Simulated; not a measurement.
**Na3P (BiF3 type): G0W0 against its settings**

Na3P in the BiF3 structure, relaxed with r2SCAN; one-shot G0W0 without spin-orbit coupling. All values are calculated for a non-magnetic cell, which may be hypothetical.

```cif
data_structure
_symmetry_space_group_name_H-M 'Fm-3m'
_symmetry_Int_Tables_number 225
_cell_length_a 6.9162
_cell_length_b 6.9162
_cell_length_c 6.9162
_cell_angle_alpha 90.000
_cell_angle_beta 90.000
_cell_angle_gamma 90.000
_cell_volume 330.83
loop_
_atom_site_label
_atom_site_type_symbol
_atom_site_symmetry_multiplicity
_atom_site_Wyckoff_symbol
_atom_site_fract_x
_atom_site_fract_y
_atom_site_fract_z
_atom_site_occupancy
Na1 Na 8 c 0.25000 0.75000 0.75000 1
Na2 Na 4 b 0.50000 0.00000 0.00000 1
P1 P 4 a 0.00000 0.00000 0.00000 1
```

Gaps are read over the mesh points alone. G0W0 here is at a finite number of bands, screening cutoff and k mesh, not at the basis limit.
```tsv
start	potentials	frequency model	mesh	empty bands	screening cutoff (eV)	Kohn-Sham gap (eV)	G0W0 gap (eV)	rough cost
PBE	PAW	contour deformation	4×4×4	134	80	0.68	1.24	25 core-seconds
PBE	PAW	contour deformation	4×4×4	311	140	0.68	1.28	2.2 core-minutes
PBE	PAW	contour deformation	4×4×4	571	210	0.68	1.30	11 core-minutes
HSE06	PAW	contour deformation	4×4×4	311	140	1.37	1.81	5 core-minutes
LDA	PAW	contour deformation	4×4×4	311	140	0.51	1.18	2.3 core-minutes
r2SCAN	PAW	contour deformation	4×4×4	311	140	1.30	1.74	2.3 core-minutes
PBE	PAW	Godby-Needs pole	4×4×4	311	140	0.68	1.32	110 core-seconds
PBE	PAW	contour deformation	6×6×6	134	80	0.69	1.31	2.9 core-minutes
PBE	norm-conserving	contour deformation	4×4×4	311	140	0.68	1.26	4 core-minutes
```

G0W0 moves the gap on the mesh from 0.68 eV (PBE) to 1.30 eV (direct at Γ). Renormalisation factors Z lie between 0.66 and 0.72.

Raising bands and cutoff together moves the gap by +0.04 eV (80 to 140 eV), then +0.02 eV (140 to 210 eV); the last step is small, which bounds nothing strictly. Starting from HSE06 (1.37 eV against PBE's 0.68 eV) gives 1.81 eV, +0.53 eV from G0W0@PBE at the same screening cutoff. Starting from LDA (0.51 eV against PBE's 0.68 eV) gives 1.18 eV, -0.10 eV from G0W0@PBE at the same screening cutoff. Starting from r2SCAN (1.30 eV against PBE's 0.68 eV) gives 1.74 eV, +0.46 eV from G0W0@PBE at the same screening cutoff. The Godby-Needs plasmon pole differs from contour deformation by +0.04 eV. A 6×6×6 mesh in place of 4×4×4 changes the opening over PBE by +0.05 eV (the gap on the mesh by +0.07 eV). Norm-conserving potentials (wave cutoff 1197 eV against 420 eV) shift the quasiparticle gap by -0.02 eV and the PBE gap by 0.00 eV. On these meshes the dielectric constant comes out too large, which adds an error that these runs don't bound. r2SCAN runs take a wave cutoff of 500 eV.

Hardware for the timed runs behind this: 2 threads of Arm Neoverse V2. The hosts were shared, and the program was a development build.
